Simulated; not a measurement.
Trial structure of Cu₃O, not yet relaxed:

```cif
data_structure
_symmetry_space_group_name_H-M 'P4/mmm'
_symmetry_Int_Tables_number 123
_cell_length_a 3.7566
_cell_length_b 3.7566
_cell_length_c 3.5275
_cell_angle_alpha 90.000
_cell_angle_beta 90.000
_cell_angle_gamma 90.000
_cell_volume 49.78
loop_
_atom_site_label
_atom_site_type_symbol
_atom_site_symmetry_multiplicity
_atom_site_Wyckoff_symbol
_atom_site_fract_x
_atom_site_fract_y
_atom_site_fract_z
_atom_site_occupancy
Cu1 Cu 2 f 0.00000 0.50000 0.00000 1
Cu2 Cu 1 b 0.00000 0.00000 0.50000 1
O1 O 1 d 0.50000 0.50000 0.50000 1
```

All numbers below come from an electronic-structure code, DFT PBE, scalar-relativistic, plane waves, PAW. Cutoff 420 eV; k points 4×4×6 on the computed 4-atom cell (Γ-centred); Gaussian smearing, width 0.10 eV; collinear spin from starting moments 1.0 1.0 1.0 0.0 μB.

Formation energies are uncorrected and refer to the elements' standard structures at the same level (O₂ as a molecule).

Problem. Estimate its pressure, forces and energy as it stands.

Solution. The pressure is -11.7 GPa (the mean over three directions, positive in compression), the largest force is 0.00 eV/Å (symmetry fixes the atoms), and the energy is +0.30 eV/atom against the elements. The shortest distance is 2.58 Å.

Problem. How much does it gain on relaxing, and where does it end?

Solution. Relaxing gains under 0.1 eV/atom (the start's value is from the coarse mesh, so the gain is rough) in 11 ionic steps and ends at +0.26 eV/atom on the finer mesh. The symmetry goes from P4/mmm (No. 123) to Pm-3m (No. 221). The volume per atom shrinks by 10.6 %, from 12.4 to 11.1 Å³. The shortest distance goes from 2.58 Å (Cu–O and Cu–Cu) to 2.51 Å (Cu–O and Cu–Cu). Conventional cell: a = 3.544 Å. Cu is surrounded by 4 O at 2.51 Å and 8 Cu at 2.51 Å; O has 12 Cu at 2.51 Å.

The last run used a 14×14×14 mesh for its 4-atom cell and Gaussian smearing of 0.10 eV. An odd number of electrons in the primitive cell allows no gap without spin; a larger cell or a magnetic state could open one. No Hubbard U is applied to the 3d shell of Cu. The relaxation can't lower the symmetry of the start. Symmetry constrained the relaxation, so the result can be a saddle point. Another cell of Cu3O relaxed alike, in Pm-3m, lies 59 meV/atom lower, so this cell isn't the stable form at this level.

Wall times with 4 atoms in the input, where recorded: PBE single point, 10 s; PBE cell relaxation (4 runs), 4.4 to 54 s each. They ran on one thread of Arm Neoverse V2. Launch command: `dft run input.yaml --threads 1 --pin off --max-ram 2560MiB --backend cpu --events-out ev --progress --plain --runs-dir out`. This isn't a like-for-like benchmark. The hosts were shared with other jobs. The program was a development build.
